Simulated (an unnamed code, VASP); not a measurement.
# GaP (GaP(110)) in two plane-wave programs, part 2 of 3

Wanted: the spread between two codes on one cell, functional and k mesh. The structure shown is the end of the VASP relaxation below.

VASP 6.6.1 and the unnamed code.

So far: Set-up; VASP: relaxation, PBE.

**3. The unnamed code: single point, PBE**

Level of this step: the unnamed code beside VASP: Kohn-Sham DFT, plane waves, PBE (unnamed code).

The unnamed code runs on its default PAW (the set named soft_2) files.

The same cell, functional, mesh and smearing now go to the unnamed code, which takes its cutoff from its data sets.

Contents of input.yaml:

```yaml
crystal:
  lattice:
    - [3.75654094, 0.0, 0.0]
    - [0.0, 5.31255115, 0.0]
    - [0.0, 0.0, 32.05947332]
  atoms:
    - { symbol: Ga, position: [0.0, 0.05471309, 0.26173533] }
    - { symbol: Ga, position: [0.5, 0.47698126, 0.3084235] }
    - { symbol: Ga, position: [0.0, 0.98425514, 0.37570577] }
    - { symbol: Ga, position: [0.5, 0.48295978, 0.43662214] }
    - { symbol: Ga, position: [0.0, 0.98545086, 0.5] }
    - { symbol: Ga, position: [0.5, 0.48295978, 0.56337786] }
    - { symbol: Ga, position: [0.0, 0.98425514, 0.62429423] }
    - { symbol: Ga, position: [0.5, 0.47698126, 0.6915765] }
    - { symbol: Ga, position: [0.0, 0.05471309, 0.73826467] }
    - { symbol: P, position: [0.0, 0.74116038, 0.31311973] }
    - { symbol: P, position: [0.5, 0.27746241, 0.24093659] }
    - { symbol: P, position: [0.0, 0.74438334, 0.43772292] }
    - { symbol: P, position: [0.5, 0.24697324, 0.37329482] }
    - { symbol: P, position: [0.0, 0.74438334, 0.56227708] }
    - { symbol: P, position: [0.5, 0.24677185, 0.5] }
    - { symbol: P, position: [0.0, 0.74116038, 0.68688027] }
    - { symbol: P, position: [0.5, 0.24697324, 0.62670518] }
    - { symbol: P, position: [0.5, 0.27746241, 0.75906341] }
hamiltonian:
  xc: pbe
  pseudopotentials: { kind: paw }
kpoints:
  mp_grid: { grid: [6, 5, 1] }
scf:
  occupations: { method: gaussian, width: 0.03 }
  n_extra_bands: 8
efield:
  axis: 3
  dipole_correction: true
  ramp_width: 0.04
output:
  forces: true
  eigenvalues: true
  write_density: true
  write_potential: true
  elf: true
  volumetric_format: npy
```

Launch:

```bash
dft run input.yaml --threads 8 --pin off --max-ram 18432MiB --backend cpu --events-out ev --progress --plain --runs-dir out
```

Numbers of over 12 decimals in the logs are rounded to 6 here.

What it wrote:

```text
scf.n_extra_bands = 8 over 81 filled bands (N_el = 162.0): the run solves 89 bands
Engine: dft, aarch64-unknown-linux-gnu
Pseudopotentials: kind: paw
Pseudopotential: Ga, paw, valence charge 13, recommended cutoff 420 eV (normal), Ga.paw
Pseudopotential: P, paw, valence charge 5, recommended cutoff 420 eV (normal), P.paw
Functional definition: PBE
  parameter kappa = 0.804
  parameter beta = 0.066725
  exchange = pbe_x(kappa = kappa, mu = beta*pi^2/3)
  correlation = pbe_c(beta = beta)
Crystal: 18 atoms, lattice volume = 639.805 Å³
Basis set: ecut = 420 eV, 12499 PW (Γ), exchange–correlation on 54×72×432 points (8 copies of the dense FFT grid, shifted against one another)
Bands: 89, of which v1, the nominal top of the filled ones, is band 81 counted from 1 (80 counted from 0)
Symmetry: 2 space group operations
k-points: 12 of 30 (time reversal used)
Non-local potential: Ga, projectors of the file, l = 0: 2, l = 1: 2, l = 2: 3, l = 3: 1
Non-local potential: P, projectors of the file, l = 0: 2, l = 1: 2, l = 2: 2
PAW form: soft (Blöchl's): semilocal exchange-correlation on the pseudo side does not see the compensation charge
PAW one-centre angular grid: Ga, 590 points (default); XC on 64 Gauss nodes
PAW one-centre angular grid: P, 110 points (default); XC on 64 Gauss nodes
Initial density: superposition of atomic densities (neutral atoms: chi_scale 0, normalization atom), corrected by the library's trained network
Initial wavefunctions: pseudopotential atomic-orbital guess
Functional: x = pbe(κ = 0.804, μ = 0.219515), c = pbe(β = 0.066725)
SCF iter   1: F=—  HF=-40853.628135 eV  |F-HF|=—  |Δ(HF+E_count)|=         —  Δρ=1.52e-3  dr2=4.55e-2  ethr=1.77e-3  p=0.000 e·Å  D=6.05e-14 V/Å  ΔV_dip=-0.00 eV  dr2_dipole=2.63e-10  V_vac-E_F(+/−)=4.52/4.52 eV  ⟨swp⟩=9.1  Hψ=5383  notcnv=0  defer=2
efield: sawtooth ramp at fractional position 0.9800 (placed from the atoms, in the widest stretch of the axis that holds none; the zero of the levels goes with the place), width 0.0400; the density the first Hamiltonian is built on has a dipole p = 0.000 e·Å; the dipole correction subtracts the counter field D = 6.05e-14 V/Å, which shifts the + side's vacuum level by -0.00 eV against the − side's; the planar-averaged density in the ramp window peaks in size at 2.2e-5 e/Å³
preconditioner: auto → Resta (q_TF=auto, 2.170 Å⁻¹)  ε∞=3.1  [insulator: Δε(μ)=0.801 eV  Ē_g=12.764 eV  σ=0.030 eV  W_gap=1.00  n_scr=118 (ndim 8)  ℏωp=18.7 eV  f_vac=0.410  D(μ)=0.00/eV (n_scr^D=0)  ε∞_Penn≈3.1  vacuum switching on, ρ_ref=1.2e-2 e/Å³]
SCF iter   2: F=—  HF=-40853.612476 eV  |F-HF|=—  |Δ(HF+E_count)|=   1.57e-2  Δρ=9.12e-4  dr2=2.03e-2  ethr=2.81e-5  p=-0.000 e·Å  D=-2.00e-6 V/Å  ΔV_dip=0.00 eV  dr2_dipole=2.53e-9  V_vac-E_F(+/−)=4.62/4.62 eV  ⟨swp⟩=3.2  Hψ=2234  notcnv=0  defer=25
SCF iter   3: F=—  HF=-40853.610981 eV  |F-HF|=—  |Δ(HF+E_count)|=   1.49e-3  Δρ=5.44e-4  dr2=3.09e-3  ethr=1.25e-5  p=-0.000 e·Å  D=-4.73e-6 V/Å  ΔV_dip=0.00 eV  dr2_dipole=1.09e-9  V_vac-E_F(+/−)=4.53/4.53 eV  ⟨swp⟩=2.1  Hψ=1308  notcnv=0  defer=25
SCF iter   4: F=—  HF=-40853.611690 eV  |F-HF|=—  |Δ(HF+E_count)|=   7.09e-4  Δρ=2.36e-4  dr2=1.32e-3  ethr=1.91e-6  p=0.000 e·Å  D=4.41e-6 V/Å  ΔV_dip=-0.00 eV  dr2_dipole=3.41e-9  V_vac-E_F(+/−)=4.52/4.52 eV  ⟨swp⟩=2.8  Hψ=2181  notcnv=0  defer=25
SCF iter   5: F=—  HF=-40853.611594 eV  |F-HF|=—  |Δ(HF+E_count)|=   9.58e-5  Δρ=9.17e-5  dr2=8.21e-5  ethr=8.13e-7  p=-0.000 e·Å  D=-6.35e-7 V/Å  ΔV_dip=0.00 eV  dr2_dipole=4.19e-10  V_vac-E_F(+/−)=4.51/4.51 eV  ⟨swp⟩=3.0  Hψ=2019  notcnv=0  defer=25
SCF iter   6: F=—  HF=-40853.611615 eV  |F-HF|=—  |Δ(HF+E_count)|=   2.09e-5  Δρ=2.49e-5  dr2=5.12e-6  ethr=5.07e-8  p=0.000 e·Å  D=4.19e-6 V/Å  ΔV_dip=-0.00 eV  dr2_dipole=3.82e-9  V_vac-E_F(+/−)=4.51/4.51 eV  ⟨swp⟩=2.0  Hψ=2008  notcnv=0  defer=25
SCF iter   7: F=—  HF=-40853.611621 eV  |F-HF|=—  |Δ(HF+E_count)|=   5.62e-6  Δρ=1.22e-5  dr2=9.16e-7  ethr=3.16e-9  p=-0.000 e·Å  D=-9.61e-6 V/Å  ΔV_dip=0.00 eV  dr2_dipole=2.28e-8  V_vac-E_F(+/−)=4.51/4.51 eV  ⟨swp⟩=2.1  Hψ=2016  notcnv=0  defer=25
SCF iter   8: F=-40853.611621 eV  HF=-40853.611621 eV  |F-HF|=7.17e-8  |Δ(HF+E_count)|=   2.20e-8  Δρ=3.94e-6  dr2=9.35e-8  ethr=6.17e-11  p=0.000 e·Å  D=7.54e-6 V/Å  ΔV_dip=-0.00 eV  dr2_dipole=1.34e-8  V_vac-E_F(+/−)=4.51/4.51 eV  ⟨swp⟩=17.3  Hψ=10980  notcnv=0
SCF 1 converged in 8 iterations: F = -40853.611621 eV  dr2 = 9.35e-8
  greatest PAW one-centre occupation: 0.995 electrons in one spin orbital (limit 2), on the Ga atom at site 8 (counted from 0), in its partial waves of l = 2
WARN: The output density's exchange-correlation potential varies sharply where the density is thin. Do not read a vacuum level from v_tot or v_xc, or from such a field of the output density. On a cell that repeats whose density bears no net charge and no dipole along the vacuum's axis use v_es (v_loc + v_h of the components); under efield.dipole_correction with no amplitude use v_es + v_field, which holds any externa [...]
SCF converged after 8 iterations
Free energy (F): -40853.611621 eV
Harris-Foulkes:  -40853.611621 eV  (|F-HF|=7.17e-8)
Internal energy: -40853.611621 eV  (E = F + TS)
E sigma→0 (E₀):  -40853.611621 eV
Fermi energy:    2.453821 eV
Dipole field:    D = -0.000079 V/Å  (p = -0.000281 e·Å, saw-weighted, corrected)
Work function:   Φ+ = 4.5117 eV   Φ− = 4.5092 eV
Levels:          The Fermi level and band energies are counted from a zero that moves with the ramp; work functions are not
--- Per-component energies (eV) ---
  E_band       = -1370.182216
  E_kinetic    = 1671.621891
  E_local      = -144939.252295  (includes V_loc(G=0)·N_el)
  E_nonlocal   = 4127.965652
  E_hartree    = 71301.372167
  E_xc         = -1174.353051
  E_vxc        = -1067.290825  (∫ρ·V_xc dr)
  E_paw        = -23022.400214  (= ΣΔE_a)
  E_vpaw       = -3765.952202  (= ΣTr[D̂ρ^β])
  E_aug_tail   = -0.001004  (compensation charges beyond the density's cutoff)
  E_efield     = 0.000000  (sawtooth field / dipole correction)
  E_vefield    = 0.000000  (∫n·V_field dr)
  E_ewald      = 51181.435232
  E_smearing   = -0.000000  (= −TS)
  E_closure    = -0.000000  (closes the sum)
  Σ components = -40853.611621   (vs F -40853.611621, Δ=0.00e0)
--- Forces (eV/Å), atoms counted from 1 ---
  atom   1  Ga     0.00000000     0.05310344     0.03403573
  atom   2  Ga     0.00000000     0.09102686     0.02988672
  atom   3  Ga     0.00000000     0.04072601    -0.02339228
  atom   4  Ga     0.00000000     0.04223322     0.01256925
  atom   5  Ga     0.00000000     0.03432391    -0.00003355
  atom   6  Ga     0.00000000     0.04223239    -0.01263627
  atom   7  Ga     0.00000000     0.04072206     0.02333193
  atom   8  Ga     0.00000000     0.09101726    -0.02993449
  atom   9  Ga     0.00000000     0.05308005    -0.03404816
  atom  10  P      0.00000000    -0.01399181    -0.02683643
  atom  11  P      0.00000000    -0.09369014     0.14977447
  atom  12  P      0.00000000    -0.05017187     0.00355941
  atom  13  P      0.00000000    -0.05275810     0.04663177
  atom  14  P      0.00000000    -0.05017198    -0.00347955
  atom  15  P      0.00000000    -0.06713658     0.00004225
  atom  16  P      0.00000000    -0.01398239     0.02690224
  atom  17  P      0.00000000    -0.05275663    -0.04654843
  atom  18  P      0.00000000    -0.09369896    -0.14975149
  max |Σ_I F_I| component: 1.07e-4 eV/Å
--- Band table (eV; the first three rows and the last of 12) ---
  k-point 0: bands = [... 77 lower, 1.6261, 1.6756, 1.9237, 2.0468, 3.1196, 3.6192, 3.7792, 3.9855, ... 4 higher]
  k-point 1: bands = [... 77 lower, 1.3727, 1.4904, 1.6226, 1.6593, 3.2282, 3.7603, 4.2117, 4.2763, ... 4 higher]
  k-point 2: bands = [... 77 lower, 1.0122, 1.0704, 1.0811, 1.0859, 3.5061, 3.7376, 3.9723, 4.1133, ... 4 higher]
  k-point 11: bands = [... 77 lower, 0.3369, 0.4571, 0.8559, 0.8699, 3.0911, 3.4193, 3.7014, 4.5209, ... 4 higher]
```

Wall time 35 s (8 threads of Arm Neoverse N1, shared host); peak memory 2.4 GiB; 4.4 min of CPU time.

The column dr2 measures how far the density is from self-consistency, as an energy; F and HF (Harris–Foulkes) agree once it is small.

**4. Differences**

Known differences besides the potentials themselves: the data sets hold 162 valence electrons in the unnamed code (default PAW (the set named soft_2) files) and 72 in VASP; the cutoff is 420 eV in the unnamed code and 320 eV in VASP (PREC = Normal, projectors in real space); VASP leaves aspherical gradient terms in its spheres out (LASPH is not set), the unnamed code keeps them. Total energies have different zeros and are not compared.

Both answers:

```
              quantity  unnamed  VASP  difference
gap on the k mesh (eV)   0.814  0.826      -0.012
```

At this near-relaxed geometry the largest component of a force difference is 134 meV/Å. A gap on the mesh is an upper bound, since the band edges may lie between its points. VASP's last cycles still show a density residual of 3e-03, so its state may not be settled.

**5. Further runs**

Further runs change the set-up of one program: the unnamed code's method, potentials or start, or VASP's data sets, cutoff or form of LDA. The table gives the unnamed code less VASP for each quantity, since a change that brings one quantity closer may part another.

```
                                        run  r.m.s. force difference (meV/Å)  gap on the k mesh (eV)
                                   as above                               43                  -0.012
norm-conserving potentials (cutoff 1088 eV)                               40                 -0.0074
```

The further unnamed-code run took 2 min on 8 threads of Arm Neoverse N1, shared host.

**6. VASP: band structure, PBE**

Levels along a path test the potential and the projectors away from the mesh points.

Contents of INCAR:

```
SYSTEM = GaP
PREC = Normal
ENCUT = 320
EDIFF = 1E-06
NELM = 120
ISMEAR = 0
SIGMA = 0.03
LREAL = Auto
ALGO = Fast
GGA = PE
NBANDS = 54
LORBIT = 11
LWAVE = .FALSE.
LCHARG = .TRUE.
KPAR = 2
IDIPOL = 3
LDIPOL = .TRUE.
DIPOL = 0.5 0.5 0.5
LVHAR = .TRUE.
LVACPOTAV = .TRUE.
NEDOS = 1500
```

Contents of POSCAR:

```
GaP
1.0
    3.7565409429      0.0000000000      0.0000000000
    0.0000000000      5.3125511491      0.0000000000
    0.0000000000      0.0000000000     32.0594733184
Ga P
9 9
Direct
    0.0000000000      0.0547130913      0.2617353344
    0.5000000000      0.4769812560      0.3084235020
    0.0000000000      0.9842551387      0.3757057734
    0.5000000000      0.4829597831      0.4366221401
    0.0000000000      0.9854508570      0.5000000000
    0.5000000000      0.4829597831      0.5633778599
    0.0000000000      0.9842551387      0.6242942266
    0.5000000000      0.4769812560      0.6915764980
    0.0000000000      0.0547130913      0.7382646656
    0.0000000000      0.7411603804      0.3131197270
    0.5000000000      0.2774624123      0.2409365878
    0.0000000000      0.7443833411      0.4377229204
    0.5000000000      0.2469732441      0.3732948242
    0.0000000000      0.7443833411      0.5622770796
    0.5000000000      0.2467718485      0.5000000000
    0.0000000000      0.7411603804      0.6868802730
    0.5000000000      0.2469732441      0.6267051758
    0.5000000000      0.2774624123      0.7590634122
```

Contents of KPOINTS:

```
Automatic mesh
0
Gamma
6 5 1
0 0 0
```

Contents of KPOINTS_OPT:

```
Line mode
14
Line-mode
Reciprocal
  0.00000000   0.00000000   0.00000000 GAMMA
  0.50000000   0.00000000   0.00000000 X

  0.50000000   0.00000000   0.00000000 X
  0.50000000   0.50000000   0.00000000 S

  0.50000000   0.50000000   0.00000000 S
  0.00000000   0.50000000   0.00000000 Y

  0.00000000   0.50000000   0.00000000 Y
  0.00000000   0.00000000   0.00000000 GAMMA

  0.00000000   0.00000000   0.00000000 GAMMA
  0.50000000   0.50000000   0.00000000 S
```

The projector-augmented-wave data sets are Ga and P (PBE family, release 64).

Launch:

```bash
mpirun -np 4 vasp_std
```

What it wrote:

```text
[banner, memory and clock lines left out]
running    4 mpi-ranks, on    1 nodes
[...]
LDA part: xc-table for (Slater+PW92), standard interpolation
 POSCAR, INCAR and KPOINTS ok, starting setup
[...]
entering main loop
       N       E                     dE             d eps       ncg     rms          rms(c)
DAV:   1     0.292924862549E+03    0.29292E+03   -0.19435E+04  1296   0.704E+02
DAV:   2    -0.491133157371E+02   -0.34204E+03   -0.33022E+03  1744   0.158E+02
DAV:   3    -0.812968141615E+02   -0.32183E+02   -0.31781E+02  1560   0.499E+01
DAV:   4    -0.825443292733E+02   -0.12475E+01   -0.12434E+01  1840   0.112E+01
[...]
RMM:  23    -0.794448078258E+02   -0.36511E-05   -0.44730E-07   964   0.149E-03    0.127E-03
RMM:  24    -0.794448129412E+02   -0.51154E-05   -0.20705E-07   817   0.999E-04    0.138E-03
RMM:  25    -0.794448137269E+02   -0.78570E-06   -0.50129E-08   555   0.814E-04
|                                                                             |
[...]
|     workfunction values.                                                    |
|                                                                             |

   1 F= -.79444814E+02 E0= -.79444814E+02  d E =-.519975E-12
 Start KPOINTS_OPT (optional k-point list driver)
k-point batch [1-12\70]
       N       E                     dE             ncg
DAV:   1    -0.186799953638E+03   -0.72513E+04     1296
DAV:   2    -0.414622725735E+04   -0.39594E+04     1706
DAV:   3    -0.453440717609E+04   -0.38818E+03     1552
DAV:   4    -0.454910404296E+04   -0.14697E+02     1842
[...]
DAV:   8    -0.454947281390E+04   -0.54475E-04     1832
DAV:   9    -0.454947281644E+04   -0.25416E-05     1344
DAV:  10    -0.454947281661E+04   -0.16785E-06     1080
[...]
k-point batch [61-70\70]
       N       E                     dE             ncg
DAV:   1    -0.899189316669E+02   -0.13300E+05     1080
DAV:   2    -0.331079883218E+04   -0.32209E+04     1430
DAV:   3    -0.360104402826E+04   -0.29025E+03     1312
DAV:   4    -0.361118266125E+04   -0.10139E+02     1504
[...]
DAV:   8    -0.361149691749E+04   -0.33788E-04     1456
DAV:   9    -0.361149691912E+04   -0.16373E-05     1128
DAV:  10    -0.361149691925E+04   -0.12504E-06     1024
```

Parts of OUTCAR (step 6):

```text
  Total       15.9306100      9.7424769     -0.5410209      0.0000000      0.0000000      0.0000000
  in kB       39.8928765     24.3967701     -1.3548056      0.0000000      0.0000000      0.0000000
  external PRESSURE =      20.9782803 kB  Pullay stress =       0.0000000 kB

 POSITION                                       TOTAL-FORCE (eV/Angst)
 -----------------------------------------------------------------------------------
      0.00000      0.29067      8.39110        -0.000000      0.019070      0.012046
      1.87827      2.53399      9.88790        -0.000000      0.008121      0.016619
      0.00000      5.22891     12.04493        -0.000000     -0.007148     -0.023283
      1.87827      2.56575     13.99788         0.000000     -0.012685      0.022680
      0.00000      5.23526     16.02974        -0.000000     -0.001852      0.000000
      1.87827      2.56575     18.06160         0.000000     -0.012685     -0.022680
      0.00000      5.22891     20.01454        -0.000000     -0.007148      0.023283
      1.87827      2.53399     22.17158        -0.000000      0.008121     -0.016619
      0.00000      0.29067     23.66838        -0.000000      0.019070     -0.012046
      0.00000      3.93745     10.03845        -0.000000     -0.003498     -0.018502
      1.87827      1.47403      7.72430         0.000000      0.005506      0.015563
      0.00000      3.95457     14.03317        -0.000000     -0.006317     -0.006290
      1.87827      1.31206     11.96764         0.000000      0.001908      0.011468
      0.00000      3.95457     18.02631        -0.000000     -0.006317      0.006290
[...]
-----------------------------------------------------------------------------------
    total drift:                                0.000000      0.083755      0.000009

  FREE ENERGIE OF THE ION-ELECTRON SYSTEM (eV)
  ---------------------------------------------------
  free  energy   TOTEN  =       -79.4448137269 eV

  energy  without entropy=      -79.4448137269  energy(sigma->0) =      -79.44481373

[... 2 parts as in an earlier step ...]

[... 1 further part left out ...]
[key lines of the parts left out:]
E-fermi :   0.0398
```

(Continued in part 3 of 3.)

[Lines on the potential files, build, host, timing and source positions are cut from VASP's logs without a mark.]

[Logs are printed without paths, hosts, clocks, repeated set-up lines and the standing remarks that a program may print on its own settings, such as how far it seeks lower states.]

[Hosts, paths, dates, database ids (printed as entryN), source tags and the programs' standing remarks are cut or masked in the printed files.]
